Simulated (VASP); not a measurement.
# MgO: relaxed cell and band gap, by functional

MgO, Fm-3m (no. 225), 2 atoms in the cell.

| Functional | Volume (Å³/atom) | Change from the starting volume (fraction) | Gap, path and mesh (eV) | Time (s) |
|---|---|---|---|---|
| XC = PS RP, XC_C = 1 0 | 9.31 | 0.010 | 4.66 | 67 |
| XC = PS RP, XC_C = 0.75 0.25 | 9.45 | 0.024 | 4.57 | 61 |
| XC = PS RP, XC_C = 0.5 0.5 | 9.58 | 0.039 | 4.49 | 59 |
| XC = PS RP, XC_C = 0.25 0.75 | 9.71 | 0.054 | 4.41 | 60 |
| XC = PS RP, XC_C = 0 1 | 9.85 | 0.069 | 4.33 | 62 |

## Input of the first row

INCAR.step1:
```
SYSTEM = MgO
PREC     = Accurate       ! precision mode
ENCUT    = 600            ! plane-wave cutoff, eV
EDIFF    = 1E-7           ! SCF threshold, eV
ISMEAR   = 0              ! smearing method
SIGMA    = 0.02           ! smearing width, eV
LREAL    = .False.        ! projectors in reciprocal space
LASPH    = .True.         ! aspherical terms in the spheres
GGA_COMPAT= .False.      
ALGO     = Normal         ! electronic algorithm
NELM     = 150            ! most SCF steps
ISIF     = 3              ! what is computed and relaxed
LWAVE    = .False.        ! write WAVECAR
LCHARG   = .False.        ! write CHGCAR
XC       = PS RP        
XC_C     = 1 0          
IBRION   = 2              ! ionic algorithm
EDIFFG   = -0.005         ! ionic threshold
NSW      = 60             ! ionic steps
```

INCAR.step2, as INCAR.step1 but for:
```
- NSW = 60
+ NSW = 40
```

INCAR.step3, as INCAR.step2 but for:
```
- ISIF = 3
- IBRION = 2
- EDIFFG = -0.005
- NSW = 40
+ ISIF = 2
+ NBANDS = 11
```

KPOINTS:
```
k-points
0
Gamma
  8 8 8
```

KPOINTS_OPT:
```
path GXWKGLUWLK,UX
8
line-mode
reciprocal
 0.0000000000  0.0000000000  0.0000000000  G
 0.5000000000  0.0000000000  0.5000000000  X

 0.5000000000  0.0000000000  0.5000000000  X
 0.5000000000  0.2500000000  0.7500000000  W

 0.5000000000  0.2500000000  0.7500000000  W
 0.3750000000  0.3750000000  0.7500000000  K

 0.3750000000  0.3750000000  0.7500000000  K
 0.0000000000  0.0000000000  0.0000000000  G

 0.0000000000  0.0000000000  0.0000000000  G
 0.5000000000  0.5000000000  0.5000000000  L

 0.5000000000  0.5000000000  0.5000000000  L
 0.6250000000  0.2500000000  0.6250000000  U

 0.6250000000  0.2500000000  0.6250000000  U
 0.5000000000  0.2500000000  0.7500000000  W

 0.5000000000  0.2500000000  0.7500000000  W
 0.5000000000  0.5000000000  0.5000000000  L

 0.5000000000  0.5000000000  0.5000000000  L
 0.3750000000  0.3750000000  0.7500000000  K

 0.6250000000  0.2500000000  0.6250000000  U
 0.5000000000  0.0000000000  0.5000000000  X
```

POSCAR.step1:
```
MgO
1.0
    0.0000000000      2.0970013927      2.0970013927
    2.0970013927      0.0000000000      2.0970013927
    2.0970013927      2.0970013927      0.0000000000
Mg O
1 1
Direct
    0.0000000000      0.0000000000      0.0000000000
    0.5000000000      0.5000000000      0.5000000000
```

Commands (each step's output is kept before the next begins):
```
cat potpaw_PBE.64/Mg/POTCAR potpaw_PBE.64/O/POTCAR > POTCAR
cp INCAR.step1 INCAR
cp POSCAR.step1 POSCAR
mpirun -np 1 vasp_std > vasp.out
cp CONTCAR POSCAR
rm WAVECAR CHG
cp INCAR.step2 INCAR
mpirun -np 1 vasp_std > vasp.out
cp CONTCAR POSCAR
rm WAVECAR CHG
cp INCAR.step3 INCAR
mpirun -np 1 vasp_std > vasp.out
```

Changes of the last row against the first:
```
(all steps)
- XC_C = 1 0
+ XC_C = 0 1
```

VASP 6.6.1 took 67 s on 1 core (AMD EPYC 7R43 (Zen 3)), a shared host.
